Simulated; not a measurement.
An input:

```yaml
crystal:
  lattice:
    - [2.6172762149, 0.0, 0.0]
    - [0.0, 2.6172762149, 0.0]
    - [0.0, 0.0, 2.6172762149]
  atoms:
    - { symbol: Ir, position: [0.0, 0.0, 0.0] }
hamiltonian:
  xc: blyp
  pseudopotentials:
    kind: paw
    paw:
      Ir: "pseudopotentials/Ir.paw"
basis:
  ecutwfc: 420
  fft_grid_basis: typed
kpoints:
  mp_grid: { grid: [20, 20, 20], shift: [0, 0, 0] }
magnetization:
  spin_polarized: false
scf:
  occupations: { method: fermi_dirac, width: 0.1 }
output:
  write_density: true
  write_potential: true
  elf: true
  volumetric_format: npy
```

Output

```
Engine: dft, aarch64-unknown-linux-gnu
Pseudopotentials: kind: paw
Pseudopotential: Ir, paw, valence charge 17, recommended cutoff 420 eV (normal) 
Functional definition: BLYP
  parameter beta = 0.0042
  parameter a = 0.04918
  parameter b = 0.132
  parameter c = 0.2533
  parameter d = 0.349
  exchange = b88_x(beta = beta)
  correlation = lyp_c(a = a, b = b, c = c, d = d)
Crystal: 1 atoms, lattice volume = 17.929 Å³
Basis set: ecut = 420 eV, 365 PW (Γ), exchange–correlation on 36×36×36 points (8 copies of the dense FFT grid, shifted against one another)
Bands: 13, of which v1, the nominal top of the filled ones, is band 9 counted from 1 (8 counted from 0)
Symmetry: 48 space group operations
Space group: Pm-3m (ITA 221), of the structure as read, at distance tolerance 2.6e-5 Å
k-points: 286 of 8000
Non-local potential: Ir, projectors of the file, l = 0: 3, l = 1: 2, l = 2: 2, l = 3: 1
PAW form: soft (Blöchl's): semilocal exchange-correlation on the pseudo side does not see the compensation charge
PAW frozen core: Ir, regenerated for the run's functional, and the local potential with it (the file was generated under x = pbe(κ = 0.804, μ = 0.2195149727645171), c = pbe(β = 0.06672455060314922))
PAW one-centre angular grid: Ir, 590 points (default); XC on 64 Gauss nodes
Initial density: superposition of atomic densities (neutral atoms: chi_scale 0, normalization atom), corrected by the library's trained network
Initial wavefunctions: pseudopotential atomic-orbital guess
Functional: x = b88, c = lyp
SCF iter   1: F=—  HF=-11960.068617 eV  |F-HF|=—  |Δ(HF+E_count)|=         —  Δρ=9.36e-3  dr2=1.87e-2  ethr=1.77e-3  ⟨swp⟩=4.9  Hψ=20417  notcnv=0
SCF iter   2: F=—  HF=-11960.065177 eV  |F-HF|=—  |Δ(HF+E_count)|=   3.44e-3  Δρ=4.84e-3  dr2=4.90e-3  ethr=1.10e-4  ⟨swp⟩=1.0  Hψ=6006  notcnv=0
SCF iter   3: F=—  HF=-11960.064233 eV  |F-HF|=—  |Δ(HF+E_count)|=   9.44e-4  Δρ=5.72e-4  dr2=5.06e-5  ethr=2.88e-5  ⟨swp⟩=2.2  Hψ=4604  notcnv=0
SCF iter   4: F=—  HF=-11960.064260 eV  |F-HF|=—  |Δ(HF+E_count)|=   2.75e-5  Δρ=9.56e-5  dr2=1.22e-6  ethr=2.98e-7  ⟨swp⟩=2.0  Hψ=4951  notcnv=0
iter 5 did not close the SCF: its close was put off for the readings that it lacked (scf_convergence_deferred on its scf_iter line)
SCF iter   5: F=-11960.064260 eV  HF=-11960.064260 eV  |F-HF|=3.24e-9  |Δ(HF+E_count)|=   6.01e-8  Δρ=7.84e-6  dr2=8.89e-9  ethr=7.16e-9  ⟨swp⟩=2.1  Hψ=5166  notcnv=0
SCF iter   6: F=-11960.064260 eV  HF=-11960.064260 eV  |F-HF|=1.82e-12  |Δ(HF+E_count)|=  9.66e-10  Δρ=8.11e-7  dr2=9.54e-11  ethr=5.23e-11  ⟨swp⟩=1.2  Hψ=10794  notcnv=0
SCF 1 converged in 6 iterations: F = -11960.064260 eV  dr2 = 9.54e-11
SCF converged after 6 iterations
Free energy (F): -11960.064260 eV
Harris-Foulkes:  -11960.064260 eV  (|F-HF|=1.82e-12)
Internal energy: -11960.011286 eV  (E = F + TS)
E sigma→0 (E₀):  -11960.037773 eV
Entropy (-TS):   -0.052974 eV (-52.974 meV/atom)
Fermi energy:    19.379864 eV
--- Per-component energies (eV) ---
  E_band       = -174.365320
  E_kinetic    = 621.177166
  E_local      = -1421.313203  (includes V_loc(G=0)·N_el)
  E_nonlocal   = 73.457450
  E_hartree    = 538.068892
  E_xc         = -262.558386
  E_vxc        = -292.529604  (∫ρ·V_xc dr)
  E_paw        = -9253.326533  (= ΣΔE_a)
  E_vpaw       = -231.294566  (= ΣTr[D̂ρ^β])
  E_aug_tail   = 0.000046  (compensation charges beyond the density's cutoff)
  E_ewald      = -2255.666869
  E_core_change = 0.150151  (= ΣΔE_core)
  E_smearing   = -0.052974  (= −TS)
  E_closure    = -0.000000  (closes the sum)
  Σ components = -11960.064260   (vs F -11960.064260, Δ=0.00e0)
--- Band table (eV; the first three rows and the last of 286) ---
  k-point 0: bands = ["-72.6467", "-29.2057", "-29.2057", "-29.2057", "10.8985", "13.9082", "13.9082", "20.5289", "20.5289", "20.5289", "34.4620", "34.4620", "34.4620"]
  k-point 1: bands = ["-72.6458", "-29.2210", "-29.2045", "-29.2045", "10.9727", "13.9229", "13.9769", "20.4513", "20.4513", "20.5348", "33.9787", "34.5987", "34.5987"]
  k-point 2: bands = ["-72.6432", "-29.2653", "-29.2009", "-29.2009", "11.1858", "13.9657", "14.1862", "20.2331", "20.2331", "20.5520", "32.8482", "34.9910", "34.9910"]
  k-point 285: bands = ["-72.5394", "-29.6774", "-29.6774", "-29.6774", "14.7055", "14.7055", "14.7055", "22.5946", "22.5946", "29.1479", "29.6595", "29.6595", "29.6595"]
```

Cost: the run behind this took 1.8 s of wall time on 2 threads of Arm Neoverse V2. The host was shared, so the time is rough. The program was a development build.
